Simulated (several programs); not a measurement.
## What each method gives for ZnSiP2 (ordering on zincblende)

ZnSiP2, ordered on the zincblende lattice (P-4m2) with 4 atoms a cell, relaxed with r2SCAN in the unnamed code, was computed with several methods. Space group P-4m2 (No. 115), tetragonal; conventional cell a = 3.722 Å, c = 5.448 Å, 18.87 Å³ an atom. Around Zn lie 4 P at 2.33 Å; around P lie 2 Si at 2.28 Å and 2 Zn at 2.33 Å; around Si lie 4 P at 2.28 Å. These are computed values for a spin-unpolarised cell that may be hypothetical; none is a measurement.

```
Zn P Si
1.0
     3.72184    0.00000    0.00000
     0.00000    3.72184    0.00000
     0.00000    0.00000    5.44798
Zn P Si
1 2 1
Direct
  0.00000 0.00000 0.00000
  0.00000 0.50000 0.25772
  0.50000 0.00000 0.74228
  0.50000 0.50000 0.50000
```

Gaps and times are for a single point on this cell; volume and bulk modulus come from each method's own relaxation or energy curve at fixed shape, which is too stiff where a cell has free coordinates or axes. Times are rough, from shared hosts (Arm Neoverse V1; Arm Neoverse V2; Intel Xeon Platinum 8175M CPU @ 2.50GHz). A double dagger marks a value from a curve with shape and coordinates held. A star marks a curve whose lowest point is an end point. PM6 (MOPAC), PM7 (MOPAC), GFN1-xTB (tblite), GFN2-xTB (tblite) treat a cluster of cells at its zone centre, which samples few k points: where these miss a band edge, the gap comes out too large for that reason alone. Gaps from k meshes are read at a limited set of points (mesh, symmetry points, PBE's band edges), so each method's own least gap may be somewhat smaller. xTB and the PM methods were fitted mostly to molecules, and can miss a solid's gap by electronvolts. Minimal bases can be far off for gaps. Times of the plane-wave ladder aren't listed, since it ran on unlike processors and cards. GLLB-SC's gap includes the derivative discontinuity. G0W0 is at finite bands, cutoff and mesh. d marks a direct gap, i an indirect one (no mark: not told apart), a dash a value that wasn't computed or didn't pass its checks.

```csv
method,kind,gap (eV),own volume (Å³/atom),bulk modulus (GPa),atoms computed,processor time
light PBE (260 eV and a coarse mesh),light plane-wave,0.79 i,–,–,4,1.7 s
GFN1-xTB (tblite),tight binding,1.72,20.29‡,81‡,cluster,–
GFN2-xTB (tblite),tight binding,2.07,20.08‡,63‡,cluster,–
PBE/SZV (CP2K),small basis,1.47 i,21.10*‡,80*‡,4,–
PBE,semilocal,0.77 i,19.30,85‡,4,–
PBE/single zeta (GPAW),small basis,0.81 i,–,–,4,–
PBE/DZVP (CP2K),small basis,0.74 i,19.38‡,87‡,4,–
PM6 (MOPAC),semi-empirical,6.15,–,–,cluster,–
GLLB-SC (GPAW),model potential,1.58,–,–,4,–
r2SCAN,semilocal,0.99 i,18.87,95‡,4,–
PM7 (MOPAC),semi-empirical,1.56,–,–,cluster,–
G0W0@r2SCAN (140 eV screening cutoff),many-body,1.49,–,–,4,–
G0W0@PBE (210 eV screening cutoff),many-body,1.38,–,–,4,–
```

Against r2SCAN (0.99 eV) and with closed or daggered gaps left aside, the nearest gap at the points sampled is that of PBE/single zeta (GPAW) (-0.18 eV) and the farthest that of PM6 (MOPAC) (+5.16 eV). r2SCAN is only a yardstick of convenience: semilocal gaps usually lie below measured ones, which GLLB-SC and hybrids aim to mend.

Volumes against r2SCAN's: PBE +2.3 %.
